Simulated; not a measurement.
Structure relaxation of Ni3Sn

Computed with DFT PBE, scalar-relativistic, plane waves, PAW. Cutoff 420 eV, Γ-centred k mesh, Gaussian smearing, no spin polarisation in the final step.

The start puts Ni3Sn on the A15 structure type (Pm-3n, No. 223), with Sn in place of Si, Ni in place of Cr, at a guessed volume.

```yaml
crystal:
  lattice:
    - [4.67534, 0.00000, 0.00000]
    - [0.00000, 4.67534, 0.00000]
    - [0.00000, 0.00000, 4.67534]
  atoms:
    - { symbol: Ni, position: [0.00000, 0.50000, 0.25000] }
    - { symbol: Ni, position: [0.00000, 0.50000, 0.75000] }
    - { symbol: Ni, position: [0.25000, 0.00000, 0.50000] }
    - { symbol: Ni, position: [0.75000, 0.00000, 0.50000] }
    - { symbol: Ni, position: [0.50000, 0.75000, 0.00000] }
    - { symbol: Ni, position: [0.50000, 0.25000, 0.00000] }
    - { symbol: Sn, position: [0.00000, 0.00000, 0.00000] }
    - { symbol: Sn, position: [0.50000, 0.50000, 0.50000] }
```

Cell and atoms relax at zero pressure; the relaxation can't lower the symmetry of the start. After a coarse first stage the cell is made exact in the group found at 0.06 Å.

Energies over the elements count from the elements' standard structures at the same level, with no empirical corrections.

Q: Describe the relaxed structure.

A: It keeps Pm-3n (No. 223). The result has the A15 structure. Conventional cell: a = 4.743 Å. Ni is coordinated by 2 Ni at 2.37 Å, 4 Sn at 2.65 Å and 8 Ni at 2.90 Å; around Sn lie 12 Ni at 2.65 Å.

```cif
data_structure
_symmetry_space_group_name_H-M 'Pm-3n'
_symmetry_Int_Tables_number 223
_cell_length_a 4.7431
_cell_length_b 4.7431
_cell_length_c 4.7431
_cell_angle_alpha 90.000
_cell_angle_beta 90.000
_cell_angle_gamma 90.000
_cell_volume 106.71
loop_
_atom_site_label
_atom_site_type_symbol
_atom_site_symmetry_multiplicity
_atom_site_Wyckoff_symbol
_atom_site_fract_x
_atom_site_fract_y
_atom_site_fract_z
_atom_site_occupancy
Ni1 Ni 6 c 0.00000 0.50000 0.25000 1
Sn1 Sn 2 a 0.00000 0.00000 0.00000 1
```

Q: What are its volume, energy, density and gap?

A: The volume per atom is 13.34 Å³. The density is 9.17 g/cm³ and the energy over the elements is -0.03 eV/atom. The gap on the 8×8×8 mesh is 0 eV (a metal).

The final run used a 8×8×8 mesh on its 8-atom cell and 0.10 eV smearing. For metals, differences of a few meV/atom aren't resolved. A structure relaxed within its symmetry needn't be a true minimum.

Run times: 5 timed runs behind this needed 6.6 to 65 s of wall time each (median 21 s), on one thread (processor not recorded). For example: PBE single point, 21 s; PBE cell relaxation (2 runs), 24 to 65 s each. This isn't a like-for-like benchmark. The program was a development build.
